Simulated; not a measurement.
**LiH2ClO: Electric field gradients**

The cell is an entry of the Crystallography Open Database (COD), ions relaxed with PBE at fixed cell.

```cif
data_LiH2ClO
_symmetry_space_group_name_H-M 'Cmcm'
_symmetry_Int_Tables_number 63
_cell_length_a 7.5835
_cell_length_b 7.6807
_cell_length_c 7.6235
_cell_angle_alpha 90.000
_cell_angle_beta 90.000
_cell_angle_gamma 90.000
loop_
_atom_site_label
_atom_site_type_symbol
_atom_site_symmetry_multiplicity
_atom_site_Wyckoff_symbol
_atom_site_fract_x
_atom_site_fract_y
_atom_site_fract_z
Li1 Li 4 c 0.5000 0.8209 0.2500
Li3 Li 4 a 0.0000 0.0000 0.5000
H H 16 h 0.6012 0.8165 0.5716
Cl Cl 8 g 0.2396 0.0288 0.2500
O O 8 f 0.5000 0.7662 0.5072
```

One atom of each set is listed; the run and its k-mesh use a cell of 20 atoms with edges of 5.40, 5.40, 7.62 Å.

Level of theory: DFT, r2SCAN, plane waves and PAW, scalar-relativistic, 500 eV cutoff, Γ-centred 4×4×3 k-points, Fermi–Dirac smearing 0.02 eV.

V_zz is the principal component of the electric field gradient with the largest magnitude, η = (V_xx − V_yy)/V_zz and C_Q = eQV_zz/h.

Li-6: I = 1, Q = -0.8080 mb; H-2: I = 1, Q = 2.858 mb; Cl-37: I = 3/2, Q = -63.93 mb; ¹⁷O: I = 5/2, Q = -25.58 mb. Quadrupole moments are those of Pyykkö's year-2017 table.

**Question.** Which values are expected at the nuclei?

**Answer.** 

| site | atoms | first shell | V_zz (10²¹ V/m²) | η | C_Q (MHz) |
| --- | --- | --- | --- | --- | --- |
| Li1 | 2 | 2 O at 2.01 Å, 4 Cl at 2.54–2.89 Å; also 2 Li at 3.12 Å | -0.23 | 0.11 | 0.005 |
| Li3 | 2 | 2 O at 2.05 Å, 4 Cl at 2.64 Å | -0.21 | 0.10 | 0.004 |
| H | 8 | 1 O at 0.99 Å; also 1 Cl at 2.17 Å | 3.31 | 0.13 | 0.229 |
| Cl | 4 | 4 Li at 2.54–2.89 Å; also 2 H at 2.17 Å | -0.96 | 0.68 | 1.48 |
| O | 4 | 2 H at 0.99 Å, 2 Li at 2.01–2.05 Å | -13.82 | 0.75 | 8.55 |

At H V_zz points along its bond to O (within 3°).

The largest force is 0.5 eV/Å, so the atoms aren't at the calculated equilibrium and relaxing them would move these values. With these PAW files V_zz is typically within 2 to 3 % of all-electron values, but misses above 10 % occur on Li. The lattice is static: at room temperature water may turn and average the couplings of its hydrogen. The entry's hydrogen positions were far off; the other atoms hardly move on relaxation.

The run took 39 s of wall time (39 s of CPU time) and 0.89 GiB at its peak, on 1 thread of Arm Neoverse V1 (aarch64; 28 cores open to the job, memory cap 2.5 GiB, no GPU), a shared host with a load of 0.9 a core.
